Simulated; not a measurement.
The calculation used an electronic-structure code, DFT PBE, scalar-relativistic, plane waves, PAW. Each cell gets a short relaxation within its symmetry: 420 eV, a coarse mesh through Γ, smearing of 0.2 eV, at most 16 steps to 0.08 eV/Å and 0.8 GPa. No spin polarisation. Energies are free energies per atom, good to about 0.1 eV/atom between metallic cells, end volumes are rough, and groups of ends are read at 0.1 Å.

Two trial cells of Si4Se3, not yet relaxed:

A.

Space group R-3m:H (No. 166). a = 3.700 Å, b = 3.700 Å, c = 35.100 Å, α = 90.00°, β = 90.00°, γ = 120.00°
| atom | site | symmetry | x | y | z |
| --- | --- | --- | --- | --- | --- |
| Si | 6c | 3m | 0.3333 | 0.6667 | 0.8096 |
| Si | 6c | 3m | 0.3333 | 0.6667 | 0.9524 |
| Se | 6c | 3m | 0.6667 | 0.3333 | 0.9047 |
| Se | 3a | -3m | 0.0000 | 0.0000 | 0.0000 |

B.

Space group I4/mmm (No. 139). a = 6.047 Å, b = 6.047 Å, c = 9.460 Å, α = 90.00°, β = 90.00°, γ = 90.00°
```
atom  site  symmetry       x       y       z
  Si    8g      2mm. 0.0000  0.5000  0.0887
  Se    4d      -4m2  0.0000  0.5000  0.2500
  Se    2a     4/mmm  0.0000  0.0000  0.0000
```

Question: Compare their energies before and after the relaxation.

Answer: As given, A is lower by 7.76 eV/atom. Relaxed, A is lower by 0.68 eV/atom, so the order holds. A goes from R-3m at 19.8 Å³/atom to R-3m at 22.0 Å³/atom and gains 0.14 eV/atom. B goes from I4/mmm at 24.7 Å³/atom to I4/mmm at 27.4 Å³/atom and gains 7.22 eV/atom. The closest pair in A goes from Si–Si at 2.71 Å to Si–Si at 2.26 Å. The closest pair in B goes from Si–Se at 1.53 Å to Si–Se at 2.32 Å. At the end: counting Se atoms around Si (those within 1.25 times the shortest such distance or 1.15 times the sum of covalent radii, 1.27 where that leaves under three; a plus sign parts nearer from farther groups; the shortest distance is added where it exceeds 1.18 times the sum of covalent radii; a slash parts the counts of unlike sites), A has Si 3+3 from 3.8 Å/6 and B has Si 1+2. A holds Si–Si nets (shortest 2.26 Å); B holds Si–Si pairs (shortest 2.35 Å). The lowest end among all the guesses of this search lies 0.23 eV/atom under the better of the two.

Weakly bound directions are ill-defined at this level, which has no dispersion term (R-3m), and this can change margins and order among such cells.

Run times: of two of the runs behind this (PBE cell relaxation; inputs of 7 atoms), the shorter took 2.4 min of wall time and the longer 3.2 min, on one thread of Intel Xeon at 2.5 GHz (Skylake/Cascade Lake). Launch command: `dft run input.yaml --threads 1 --pin off --max-ram 2560MiB --backend cpu --events-out ev --progress --plain --runs-dir out`. The hosts were shared with other jobs. The program was a development build.
